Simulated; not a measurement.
Computed with DFT PBE, scalar-relativistic, plane waves, PAW. All cells share a 420 eV cutoff and Γ-centred k meshes spaced at most about 0.3 Å⁻¹ (2π included). No spin polarisation.

These are static total energies at zero pressure.

Two relaxed structures of InGaN₂:

A.

Space group I-42d (No. 122). a = 4.818 Å, b = 4.818 Å, c = 9.477 Å, α = 90.00°, β = 90.00°, γ = 90.00°
```csv
atom,site,symmetry,x,y,z
In,4b,-4..,0.5000,0.5000,0.0000
Ga,4a,-4..,0.0000,0.0000,0.0000
N,8d,.2.,0.2144,0.7500,0.1250
```

B.

Space group R3m:H (No. 160). a = 3.392 Å, b = 3.392 Å, c = 16.730 Å, α = 90.00°, β = 90.00°, γ = 120.00°
```tsv
atom	site	symmetry	x	y	z
In	3a	3m	0.0000	0.0000	0.0448
Ga	3a	3m	0.3333	0.6667	0.2109
N	3a	3m	0.3333	0.6667	0.0948
N	3a	3m	0.6667	0.3333	0.2471
```

Problem. Which form is favoured at zero pressure, and by what margin per atom?

Solution. A is lower, by 51 meV/atom. A has the chalcopyrite type, space group I-42d (No. 122), 13.7 Å³/atom and a gap of 0.32 eV on its mesh; B has In and Ga ordered on zinc blende sites, space group R3m (No. 160), 13.9 Å³/atom and a gap of 0.11 eV. In A, In has 4 N at 2.18 Å; around Ga lie 4 N at 1.98 Å; around N lie 2 Ga at 1.98 Å and 2 In at 2.18 Å. In B, In has 4 N at 2.13–2.19 Å; Ga is surrounded by 4 N at 1.94–2.05 Å; N on its first site has 1 Ga at 1.94 Å and 3 In at 2.13 Å; 1 more site not described. Origin: A, invented, then shaken at random and relaxed again; B, invented. Shaken at random and relaxed again, A came back. Shaken at random and relaxed again, B came back.

Kohn–Sham gaps at this level usually fall short of measured ones.
